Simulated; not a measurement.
# Questions on the electronic state of Ca₂In₃CoAs₄

The cell (10 atoms) is Ca₂In₃CoAs₄ as a cell of a measured crystal with one cation replaced (not relaxed). One In of COD entry 7707644 is replaced by Co, with no charge compensation. Forces or pressure are large, so the cell is far from its computed equilibrium.

```
In Co As Ca
1.0
     4.14820    0.00000    0.00000
    -2.07410    3.59245    0.00000
     0.00000    0.00000   17.72600
In Co As Ca
3 1 4 2
Cartesian
  0.0000 2.3950 3.0485
  2.0741 1.1975 11.9115
  0.0000 2.3950 5.8145
  2.0741 1.1975 14.6775
  0.0000 2.3950 10.6998
  2.0741 1.1975 1.8368
  0.0000 2.3950 15.8892
  2.0741 1.1975 7.0262
  0.0000 0.0000 0.0000
  0.0000 0.0000 8.8630
```

Atoms are numbered from 1 in the order listed.

Method: development build ahead of 0.2.0, DFT, r2SCAN, PAW, plane waves, scalar-relativistic.

```yaml
plane_wave_cutoff: 500 eV
k_point_mesh: 5×5×1 (Γ-centred)
occupations: Fermi–Dirac smearing, 0.01 eV
valence_electrons: 136
```

The total moment includes the space between the atomic spheres.

r2SCAN tends to overstate moments and magnetic energies in itinerant metals. With one magnetic atom in the cell its copies can only be parallel; orders in a larger cell may lie lower.

The order of the states may change once the cell relaxes. Orders that need a larger cell or non-collinear spins weren't tried.

Problem. Predict the lowest-energy solution among 11 converged runs.

Solution. Spin-polarised, site moments Co4 2.34 μB, total 2.08 μB per cell, no gap on the k-mesh.

Problem. By how much does the spin-unpolarised solution lie above it?

Solution. 105 meV/atom (1.05 eV per cell); the unpolarised solution has no gap on the mesh and a pressure of -2.8 GPa against -1.3 GPa.

Problem. Which atoms feel the largest force in the lowest state, and how large is it?

Solution. As7: 1.70 eV/Å.

Cost: of two timed runs behind this (inputs of 10 atoms), the shorter needed 8.3 s of wall time and the longer 73 s, on 4 threads of Arm Neoverse V2. Launch command: `dft run input.yaml --threads 4 --pin off --max-ram 9216MiB --backend cpu --events-out ev --progress --plain --runs-dir out`. The hosts were shared with other jobs.
